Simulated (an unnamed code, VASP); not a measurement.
**Ga2O3 (Ga2O3 (0001), 6 units) in two plane-wave programs**

One calculation is typed for both programs; each brings its own data sets. How far apart do they land? Of the first pair: The structure shown is the start of the unnamed-code relaxation below; VASP solves that cell, so the two are compared at the walk's first step.

Main program and level: unnamed code; plane waves, with VASP 6.6.1 beside it; PBEsol.

**1. Starting point**

The cell holds 30 atoms: 12 Ga and 18 O. Its edges and angles: a = 4.980 Å, b = 4.980 Å, c = 30.848 Å, α = 90.0°, β = 90.0°, γ = 120.0°. It derives from Ga2O3 (corundum Ga2O3). Vacuum lies along c.

**2. The unnamed code: relaxation, PBEsol**

The unnamed code runs on its default PAW (the set named soft_2) files.

The two programs are compared at the cell with which this relaxation starts, whose forces are those of its first step.

The input, input.yaml:

```yaml
crystal:
  lattice:
    - [4.98, 0.0, 0.0]
    - [-2.49, 4.31280651, 0.0]
    - [0.0, 0.0, 30.8480333333]
  atoms:
    - { symbol: Ga, position: [0.66666667, 0.33333333, 0.2917527968] }
    - { symbol: O, position: [0.305, 0.0, 0.3185999972] }
    - { symbol: O, position: [0.0, 0.305, 0.3185999972] }
    - { symbol: O, position: [0.695, 0.695, 0.3185999972] }
    - { symbol: Ga, position: [0.33333333, 0.66666667, 0.3454471976] }
    - { symbol: Ga, position: [0.0, 0.0, 0.3643127979] }
    - { symbol: O, position: [0.02833333, 0.66666667, 0.3911599983] }
    - { symbol: O, position: [0.33333333, 0.36166667, 0.3911599983] }
    - { symbol: O, position: [0.63833333, 0.97166667, 0.3911599983] }
    - { symbol: Ga, position: [0.66666667, 0.33333333, 0.4180071987] }
    - { symbol: Ga, position: [0.33333333, 0.66666667, 0.436872799] }
    - { symbol: O, position: [0.97166667, 0.33333333, 0.4637199994] }
    - { symbol: O, position: [0.66666667, 0.63833333, 0.4637199994] }
    - { symbol: O, position: [0.36166667, 0.02833333, 0.4637199994] }
    - { symbol: Ga, position: [0.0, 0.0, 0.4905671999] }
    - { symbol: Ga, position: [0.66666667, 0.33333333, 0.5094328001] }
    - { symbol: O, position: [0.695, 0.0, 0.5362800006] }
    - { symbol: O, position: [0.0, 0.695, 0.5362800006] }
    - { symbol: O, position: [0.305, 0.305, 0.5362800006] }
    - { symbol: Ga, position: [0.33333333, 0.66666667, 0.563127201] }
    - { symbol: Ga, position: [0.0, 0.0, 0.5819928013] }
    - { symbol: O, position: [0.63833333, 0.66666667, 0.6088400017] }
    - { symbol: O, position: [0.33333333, 0.97166667, 0.6088400017] }
    - { symbol: O, position: [0.02833333, 0.36166667, 0.6088400017] }
    - { symbol: Ga, position: [0.66666667, 0.33333333, 0.6356872021] }
    - { symbol: Ga, position: [0.33333333, 0.66666667, 0.6545528024] }
    - { symbol: O, position: [0.36166667, 0.33333333, 0.6814000028] }
    - { symbol: O, position: [0.66666667, 0.02833333, 0.6814000028] }
    - { symbol: O, position: [0.97166667, 0.63833333, 0.6814000028] }
    - { symbol: Ga, position: [0.0, 0.0, 0.7082472032] }
kpoints:
  mp_grid: { grid: [6, 6, 1] }
hamiltonian:
  xc: pbesol
scf:
  occupations: { method: fixed }
  convergence: { dr2_threshold: 1.0e-09 }
efield:
  axis: 3
  dipole_correction: true
  ramp_position: 0.97
  ramp_width: 0.06
relax:
  f_tol: 0.003
  max_steps: 100
output:
  eigenvalues: true
  dos: { projected: true, e_range: [-7, 7] }
  write_potential: true
  write_density: true
  volumetric_format: npy
checkpoint:
  write: rel6.run
  compress: false
  write_wavefunctions: false
```

Command:

```console
$ dft run input.yaml --threads 4 --pin off --max-ram 8192MiB --backend cpu --events-out ev --progress --plain --runs-dir out
```

Numbers of over 12 decimals in the logs are rounded to 6 here.

The program printed:

```text
Engine: dft, aarch64-unknown-linux-gnu
Pseudopotentials: kind: paw
Pseudopotential: Ga, paw, valence charge 13, recommended cutoff 420 eV (normal), Ga.paw
Pseudopotential: O, paw, valence charge 6, recommended cutoff 420 eV (normal), O.paw
Functional definition: PBEsol
  exchange = pbesol_x
  correlation = pbesol_c
Crystal: 30 atoms, lattice volume = 662.547 Å³
Basis set: ecut = 420 eV, 12925 PW (Γ), exchange–correlation on 72×72×432 points (8 copies of the dense FFT grid, shifted against one another)
Bands: 162, of which v1, the nominal top of the filled ones, is band 132 counted from 1 (131 counted from 0)
Symmetry: 3 space group operations
k-points: 8 of 36 (time reversal used)
Non-local potential: Ga, projectors of the file, l = 0: 2, l = 1: 2, l = 2: 3, l = 3: 1
Non-local potential: O, projectors of the file, l = 0: 2, l = 1: 2, l = 2: 1
PAW form: soft (Blöchl's): semilocal exchange-correlation on the pseudo side does not see the compensation charge
PAW frozen core: Ga, regenerated for the run's functional, and the local potential with it (the file was generated under x = pbe(κ = 0.804, μ = 0.219515), c = pbe(β = 0.066725))
PAW frozen core: O, regenerated for the run's functional, and the local potential with it (the file was generated under x = pbe(κ = 0.804, μ = 0.219515), c = pbe(β = 0.066725))
PAW one-centre angular grid: Ga, 590 points (default); XC on 64 Gauss nodes
PAW one-centre angular grid: O, 110 points (default); XC on 64 Gauss nodes
Initial density: superposition of atomic densities (neutral atoms: chi_scale 0, normalization atom), corrected by the library's trained network
Initial wavefunctions: pseudopotential atomic-orbital guess
Functional: x = pbesol(κ = 0.804, μ = 0.123457), c = pbesol(β = 0.046)
SCF iter   1: F=—  HF=-55018.798055 eV  |F-HF|=—  |Δ(HF+E_count)|=         —  Δρ=1.13e-2  dr2=9.03e-1  ethr=1.77e-3  p=0.000 e·Å  D=5.70e-14 V/Å  ΔV_dip=-0.00 eV  dr2_dipole=5.89e-8  V_vac-E_F(+/−)=4.65/4.65 eV  ⟨swp⟩=5.0  Hψ=4533  notcnv=0  defer=224
efield: sawtooth ramp at fractional position 0.9700 (set: `efield.ramp_position`, or a place that a band, a saddle search or an elastic batch's reference lends), width 0.0600; the density the first Hamiltonian is built on has a dipole p = 0.000 e·Å; the dipole correction subtracts the counter field D = 5.70e-14 V/Å, which shifts the + side's vacuum level by -0.00 eV against the − side's; the planar-averaged density in the ramp window peaks in size at 7.8e-6 e/Å³
preconditioner: auto → Resta (q_TF=auto, 2.340 Å⁻¹)  ε∞=3.1  [insulator: Δε(μ)=0.221 eV  Ē_g=16.329 eV  n_scr=124 (ndim 8)  ℏωp=23.4 eV  f_vac=0.527  ε∞_Penn≈3.1  vacuum switching on, ρ_ref=1.9e-2 e/Å³]
SCF iter   2: F=—  HF=-55018.562703 eV  |F-HF|=—  |Δ(HF+E_count)|=   2.35e-1  Δρ=2.57e-3  dr2=5.24e-2  ethr=3.42e-4  p=0.000 e·Å  D=3.03e-5 V/Å  ΔV_dip=-0.00 eV  dr2_dipole=5.15e-8  V_vac-E_F(+/−)=4.62/4.62 eV  ⟨swp⟩=2.0  Hψ=2456  notcnv=0  defer=224  κ⁻¹=1.0e0(r=1)
density mixer auto → broyden: gapped, with many states about μ (density of states about μ 0.43 of a free-electron gas's, 124 screened modes)
SCF iter   3: F=—  HF=-55018.555415 eV  |F-HF|=—  |Δ(HF+E_count)|=   7.29e-3  Δρ=1.43e-3  dr2=1.20e-2  ethr=1.99e-5  p=0.000 e·Å  D=1.98e-6 V/Å  ΔV_dip=-0.00 eV  dr2_dipole=4.88e-11  V_vac-E_F(+/−)=4.36/4.36 eV  ⟨swp⟩=2.6  Hψ=2087  notcnv=0  defer=224  κ⁻¹=7.3e-2(r=2)
SCF iter   4: F=—  HF=-55018.554345 eV  |F-HF|=—  |Δ(HF+E_count)|=   1.07e-3  Δρ=6.70e-4  dr2=1.87e-3  ethr=4.55e-6  p=-0.000 e·Å  D=-4.09e-8 V/Å  ΔV_dip=0.00 eV  dr2_dipole=5.60e-13  V_vac-E_F(+/−)=4.36/4.36 eV  ⟨swp⟩=2.0  Hψ=2072  notcnv=0  defer=224  κ⁻¹=1.6e-3(r=3)
SCF iter   5: F=—  HF=-55018.554705 eV  |F-HF|=—  |Δ(HF+E_count)|=   3.60e-4  Δρ=1.52e-4  dr2=1.37e-4  ethr=7.07e-7  p=0.000 e·Å  D=2.77e-7 V/Å  ΔV_dip=-0.00 eV  dr2_dipole=1.77e-11  V_vac-E_F(+/−)=4.28/4.28 eV  ⟨swp⟩=2.0  Hψ=2079  notcnv=0  defer=224  κ⁻¹=1.9e-4(r=4)
SCF iter   6: F=—  HF=-55018.554719 eV  |F-HF|=—  |Δ(HF+E_count)|=   1.39e-5  Δρ=6.18e-5  dr2=1.93e-5  ethr=5.18e-8  p=-0.000 e·Å  D=-4.85e-7 V/Å  ΔV_dip=0.00 eV  dr2_dipole=1.29e-11  V_vac-E_F(+/−)=4.28/4.28 eV  ⟨swp⟩=2.1  Hψ=2139  notcnv=0  defer=224  κ⁻¹=2.1e-5(r=5)
SCF iter   7: F=—  HF=-55018.554795 eV  |F-HF|=—  |Δ(HF+E_count)|=   7.66e-5  Δρ=2.29e-5  dr2=3.65e-6  ethr=7.30e-9  p=0.000 e·Å  D=1.96e-7 V/Å  ΔV_dip=-0.00 eV  dr2_dipole=3.18e-12  V_vac-E_F(+/−)=4.28/4.28 eV  ⟨swp⟩=2.0  Hψ=2261  notcnv=0  defer=223  κ⁻¹=4.0e-6(r=6)
SCF iter   8: F=—  HF=-55018.554797 eV  |F-HF|=—  |Δ(HF+E_count)|=   1.96e-6  Δρ=8.60e-6  dr2=4.23e-7  ethr=1.38e-9  p=-0.000 e·Å  D=-4.00e-8 V/Å  ΔV_dip=0.00 eV  dr2_dipole=2.84e-13  V_vac-E_F(+/−)=4.28/4.28 eV  ⟨swp⟩=2.0  Hψ=2005  notcnv=0  defer=223  κ⁻¹=6.0e-7(r=7)
[...]
k-point 1: bands = [... 128 lower, -0.1131, -0.0698, -0.0119, 0.0255, 3.6049, 4.0371, 4.8367, 5.6984, ... 26 higher]
  k-point 2: bands = [... 128 lower, -0.2436, -0.1709, -0.1112, -0.0204, 4.8139, 4.9284, 5.4779, 6.0351, ... 26 higher]
  k-point 7: bands = [... 128 lower, -0.2339, -0.1115, -0.0572, -0.0572, 5.3626, 5.3626, 6.2300, 6.2810, ... 26 higher]
--- Relaxed structure (10 steps of the walk, 10 accepted, 0 SCFs on fresh bases) ---
  F+E_penalty+E_count = -55022.20778097 eV   max|allowed force component| = 2.586e-3 eV/Å
  atoms:
    - { symbol: Ga, position: [0.666667, 0.333333, 0.315093] }
    - { symbol: O, position: [0.302681, -0.015357, 0.317031] }
    - { symbol: O, position: [0.015357, 0.318038, 0.317031] }
    - { symbol: O, position: [0.681962, 0.697319, 0.317031] }
    - { symbol: Ga, position: [0.333333, 0.666667, 0.346072] }
    - { symbol: Ga, position: [-6.048046727148648e-18, 1.1731595484373171e-19, 0.357671] }
    - { symbol: O, position: [0.024297, 0.667489, 0.390185] }
    - { symbol: O, position: [0.332511, 0.356808, 0.390185] }
    - { symbol: O, position: [0.643192, 0.975703, 0.390185] }
    - { symbol: Ga, position: [0.666667, 0.333333, 0.418671] }
    - { symbol: Ga, position: [0.333333, 0.666667, 0.436147] }
    - { symbol: O, position: [0.970902, 0.335640, 0.463690] }
    - { symbol: O, position: [0.664360, 0.635262, 0.463690] }
    - { symbol: O, position: [0.364738, 0.029098, 0.463690] }
    - { symbol: Ga, position: [-9.149914961295341e-19, 1.173159548437317e-19, 0.489524] }
    - { symbol: Ga, position: [0.666667, 0.333333, 0.510476] }
    - { symbol: O, position: [0.695765, -0.00230624, 0.536310] }
    - { symbol: O, position: [0.00230624, 0.698071, 0.536310] }
    - { symbol: O, position: [0.301929, 0.304235, 0.536310] }
    - { symbol: Ga, position: [0.333333, 0.666667, 0.563853] }
    - { symbol: Ga, position: [-5.663954408629435e-19, 1.1731595484373326e-19, 0.581329] }
    - { symbol: O, position: [0.642370, 0.665845, 0.609815] }
    - { symbol: O, position: [0.334155, 0.976525, 0.609815] }
    - { symbol: O, position: [0.023475, 0.357630, 0.609815] }
    - { symbol: Ga, position: [0.666667, 0.333333, 0.642329] }
    - { symbol: Ga, position: [0.333333, 0.666667, 0.653928] }
    - { symbol: O, position: [0.363986, 0.348691, 0.682969] }
    - { symbol: O, position: [0.651309, 0.015295, 0.682969] }
    - { symbol: O, position: [0.984705, 0.636014, 0.682969] }
    - { symbol: Ga, position: [-2.135973623168947e-17, 1.1731595484373528e-19, 0.684907] }
```

Elapsed: 8.6 min, on 4 threads of Arm Neoverse V1, shared host; peak memory 2.4 GiB.

In the SCF lines HF is the Harris–Foulkes energy and dr2 the Hartree energy of the density residual, in eV; the loop may stop once dr2 is under the threshold and the program's other checks hold. Hψ counts applications of the Hamiltonian.

(Part 1 of 3 ends here.)

[Lines on the potential files, build, host, timing and source positions are cut from VASP's logs without a mark.]

[Logs are printed without paths, hosts, clocks, repeated set-up lines and the standing remarks that a program may print on its own settings, such as how far it seeks lower states.]

[Hosts, paths, dates, database ids (printed as entryN), source tags and the programs' standing remarks are cut or masked in the printed files.]

[VASP runs that did not converge can be left out without a line of their own.]
